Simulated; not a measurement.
An input:

```yaml
crystal:
  lattice:
    - [-1.5526175293, 1.5524881882, 1.1707219564]
    - [1.5524881882, -1.5526175293, 1.1707219564]
    - [2.6331214813, 2.6331214813, -1.1709588449]
  atoms:
    - { symbol: Mn, position: [4.93719e-05, 0.9999506281, 0.0], spin: 0.722 }
    - { symbol: Mn, position: [0.7499506281, 0.2500493719, 0.5], spin: -0.722 }
hamiltonian:
  xc: pbe
  pseudopotentials:
    kind: paw
    paw:
      Mn: "pseudopotentials/Mn.paw"
basis:
  ecutwfc: 420
  fft_grid_basis: typed
kpoints:
  mp_grid: { grid: [17, 17, 9], shift: [0, 0, 0] }
magnetization:
  spin_polarized: true
scf:
  occupations: { method: fermi_dirac, width: 0.05 }
  lower_state_search: "off"
output:
  stress: true
  write_density: true
  write_potential: true
  elf: true
  volumetric_format: npy
```

and its output:

```
Engine: dft, x86_64-unknown-linux-gnu
Pseudopotentials: kind: paw
Pseudopotential: Mn, paw, valence charge 15, recommended cutoff 420 eV (normal) 
Functional definition: PBE
  parameter kappa = 0.804
  parameter beta = 0.06672455060314922
  exchange = pbe_x(kappa = kappa, mu = beta*pi^2/3)
  correlation = pbe_c(beta = beta)
Crystal: 2 atoms, lattice volume = 19.143 Å³
Basis set: ecut = 420 eV, 369 PW (Γ)
Bands: 20, of which v1, the nominal top of the filled ones, is band 15 counted from 1 (14 counted from 0)
Symmetry: 2 space group operations
Space group: C2 (ITA 5), of the structure as read, at distance tolerance 2.7e-5 Å
Magnetic group: BNS 15.88 (UNI 95), of the structure as read, at distance tolerance 2.7e-5 Å
k-points: 693 of 2601 (time reversal used)
Non-local potential: Mn, projectors of the file, l = 0: 3, l = 1: 2, l = 2: 3, l = 3: 1
PAW form: soft (Blöchl's): semilocal exchange-correlation on the pseudo side does not see the compensation charge
PAW one-centre angular grid: Mn, 590 points (default); XC on 64 Gauss nodes
Initial density: superposition of atomic densities (chi_scale 0.1, normalization cell)
Starting moments: Σ|m| = 1.444 μB on 2 of 2 sites
Starting magnetic order: antiferromagnet; an inversion exchanges its spin sublattices: spin-degenerate at every k-point
Initial wavefunctions: pseudopotential atomic-orbital guess
Functional: x = pbe(κ = 0.804, μ = 0.2195149727645171), c = pbe(β = 0.06672455060314922)
SCF iter   1: F=—  HF=-7797.610260 eV  |F-HF|=—  |Δ(HF+E_count)|=         —  Δρ=7.20e-2 (↑7.20e-2 ↓7.20e-2)  dr2=2.18e0  dr2_m=1.32e-1  M=-0.000 μB ∫|m|=0.918 μB  β_m=0.30  ethr=3.10e-3  ⟨swp⟩=3.4  Hψ=101342  notcnv=0
SCF iter   2: F=—  HF=-7797.108926 eV  |F-HF|=—  |Δ(HF+E_count)|=   5.01e-1  Δρ=3.69e-2 (↑3.69e-2 ↓3.69e-2)  dr2=4.97e-1  dr2_m=6.69e-2  M=-0.000 μB ∫|m|=0.909 μB  β_m=0.30  ethr=3.10e-3  ⟨swp⟩=3.4  Hψ=56954  notcnv=0  defer=6
SCF iter   3: F=—  HF=-7796.962641 eV  |F-HF|=—  |Δ(HF+E_count)|=   1.46e-1  Δρ=1.62e-2 (↑1.62e-2 ↓1.62e-2)  dr2=1.78e-2  dr2_m=3.30e-2  M=0.000 μB ∫|m|=0.907 μB  β_m=0.30  ethr=1.66e-3  ⟨swp⟩=2.2  Hψ=43731  notcnv=0  defer=6
SCF iter   4: F=—  HF=-7796.969887 eV  |F-HF|=—  |Δ(HF+E_count)|=   7.25e-3  Δρ=1.23e-2 (↑1.23e-2 ↓1.21e-2)  dr2=7.13e-4  dr2_m=2.57e-2  M=-0.000 μB ∫|m|=0.869 μB  β_m=0.30  ethr=5.93e-5  ⟨swp⟩=3.0  Hψ=67795  notcnv=0  defer=6
SCF iter   5: F=—  HF=-7796.975595 eV  |F-HF|=—  |Δ(HF+E_count)|=   5.71e-3  Δρ=1.15e-2 (↑1.02e-2 ↓1.15e-2)  dr2=1.02e-3  dr2_m=2.04e-2  M=0.000 μB ∫|m|=0.834 μB  β_m=0.30  ethr=2.38e-6  ⟨swp⟩=2.0  Hψ=53146  notcnv=0  defer=6
SCF iter   6: F=—  HF=-7796.978493 eV  |F-HF|=—  |Δ(HF+E_count)|=   2.90e-3  Δρ=1.13e-2 (↑1.13e-2 ↓8.29e-3)  dr2=2.68e-3  dr2_m=1.66e-2  M=-0.000 μB ∫|m|=0.800 μB  β_m=0.30  ethr=2.38e-6  ⟨swp⟩=1.7  Hψ=36023  notcnv=0  defer=6
SCF iter   7: F=—  HF=-7796.980992 eV  |F-HF|=—  |Δ(HF+E_count)|=   2.50e-3  Δρ=8.92e-3 (↑8.88e-3 ↓8.92e-3)  dr2=1.37e-4  dr2_m=1.39e-2  M=-0.000 μB ∫|m|=0.768 μB  β_m=0.30  ethr=2.38e-6  ⟨swp⟩=1.8  Hψ=38082  notcnv=0  defer=6
SCF iter   8: F=—  HF=-7796.982550 eV  |F-HF|=—  |Δ(HF+E_count)|=   1.56e-3  Δρ=8.15e-3 (↑8.15e-3 ↓8.15e-3)  dr2=9.71e-6  dr2_m=1.17e-2  M=-0.000 μB ∫|m|=0.738 μB  β_m=0.30  ethr=4.56e-7  ⟨swp⟩=2.0  Hψ=47434  notcnv=0  defer=6
SCF iter   9: F=—  HF=-7796.983689 eV  |F-HF|=—  |Δ(HF+E_count)|=   1.14e-3  Δρ=7.57e-3 (↑7.57e-3 ↓7.57e-3)  dr2=1.06e-5  dr2_m=1.00e-2  M=-0.000 μB ∫|m|=0.709 μB  β_m=0.30  ethr=3.24e-8  ⟨swp⟩=2.8  Hψ=52211  notcnv=0  defer=6
SCF iter  10: F=—  HF=-7796.984700 eV  |F-HF|=—  |Δ(HF+E_count)|=   1.01e-3  Δρ=7.05e-3 (↑7.05e-3 ↓7.05e-3)  dr2=6.83e-6  dr2_m=8.72e-3  M=-0.000 μB ∫|m|=0.681 μB  β_m=0.30  ethr=3.24e-8  ⟨swp⟩=2.6  Hψ=51378  notcnv=0  defer=6
SCF iter  11: F=—  HF=-7796.985568 eV  |F-HF|=—  |Δ(HF+E_count)|=   8.68e-4  Δρ=6.61e-3 (↑6.61e-3 ↓6.61e-3)  dr2=6.46e-6  dr2_m=7.66e-3  M=-0.000 μB ∫|m|=0.655 μB  β_m=0.30  ethr=2.28e-8  ⟨swp⟩=2.8  Hψ=52332  notcnv=0  defer=6
SCF iter  12: F=—  HF=-7796.986340 eV  |F-HF|=—  |Δ(HF+E_count)|=   7.72e-4  Δρ=6.20e-3 (↑6.20e-3 ↓6.20e-3)  dr2=3.15e-6  dr2_m=6.74e-3  M=-0.000 μB ∫|m|=0.630 μB  β_m=0.30  ethr=2.15e-8  ⟨swp⟩=2.9  Hψ=52496  notcnv=0  defer=6
SCF iter  13: F=—  HF=-7796.987026 eV  |F-HF|=—  |Δ(HF+E_count)|=   6.86e-4  Δρ=5.88e-3 (↑5.88e-3 ↓5.88e-3)  dr2=3.79e-7  dr2_m=6.06e-3  M=-0.000 μB ∫|m|=0.606 μB  β_m=0.30  ethr=1.05e-8  ⟨swp⟩=3.0  Hψ=55327  notcnv=0  defer=6
SCF iter  14: F=—  HF=-7796.987651 eV  |F-HF|=—  |Δ(HF+E_count)|=   6.24e-4  Δρ=5.58e-3 (↑5.57e-3 ↓5.58e-3)  dr2=1.44e-7  dr2_m=5.45e-3  M=-0.000 μB ∫|m|=0.583 μB  β_m=0.30  ethr=1.26e-9  ⟨swp⟩=3.1  Hψ=60294  notcnv=0  defer=6
SCF iter  15: F=—  HF=-7796.988220 eV  |F-HF|=—  |Δ(HF+E_count)|=   5.69e-4  Δρ=5.31e-3 (↑5.31e-3 ↓5.29e-3)  dr2=5.04e-8  dr2_m=4.93e-3  M=-0.000 μB ∫|m|=0.561 μB  β_m=0.30  ethr=3.33e-10  ⟨swp⟩=12.0  Hψ=258824  notcnv=0
Mixer restart at iter 15: flushing history
spin-set hold released at iteration 15 (site moments contracting): the magnetisation degrees of freedom join the quasi-Newton model from the next iteration; the mixer history was flushed
SCF iter  16: F=—  HF=-7796.988743 eV  |F-HF|=—  |Δ(HF+E_count)|=   5.23e-4  Δρ=5.11e-3 (↑5.02e-3 ↓5.11e-3)  dr2=2.71e-6  dr2_m=4.50e-3  M=-0.000 μB ∫|m|=0.540 μB  β_m=0.11  ethr=1.68e-10  ⟨swp⟩=11.9  Hψ=256378  notcnv=0
SCF iter  17: F=—  HF=-7796.990634 eV  |F-HF|=—  |Δ(HF+E_count)|=   1.89e-3  Δρ=7.10e-3 (↑7.10e-3 ↓1.53e-3)  dr2=7.41e-3  dr2_m=3.26e-3  M=-0.001 μB ∫|m|=0.468 μB  β_m=0.11  ethr=1.68e-10  ⟨swp⟩=4.6  Hψ=89803  notcnv=0
SCF iter  18: F=—  HF=-7796.992563 eV  |F-HF|=—  |Δ(HF+E_count)|=   1.93e-3  Δρ=3.29e-3 (↑2.66e-3 ↓3.29e-3)  dr2=1.05e-4  dr2_m=1.54e-3  M=-0.000 μB ∫|m|=0.345 μB  β_m=0.26  ethr=1.68e-10  ⟨swp⟩=5.1  Hψ=94663  notcnv=0
Error: SIGTERM received: cancelled by the caller after 18 completed SCF iterations
```

The run was cut off at its time limit.

Cost: the PBE equation of state behind this (2 atoms in its input) was stopped at its time limit after 2.5 min of wall time on one thread of Intel Xeon Platinum 8259CL (Skylake/Cascade Lake). Command: `dft run input.yaml --threads 1 --pin off --max-ram 3584MiB --backend cpu --events-out ev --progress --plain --runs-dir out`. The host was shared with other jobs. The program was a development build.
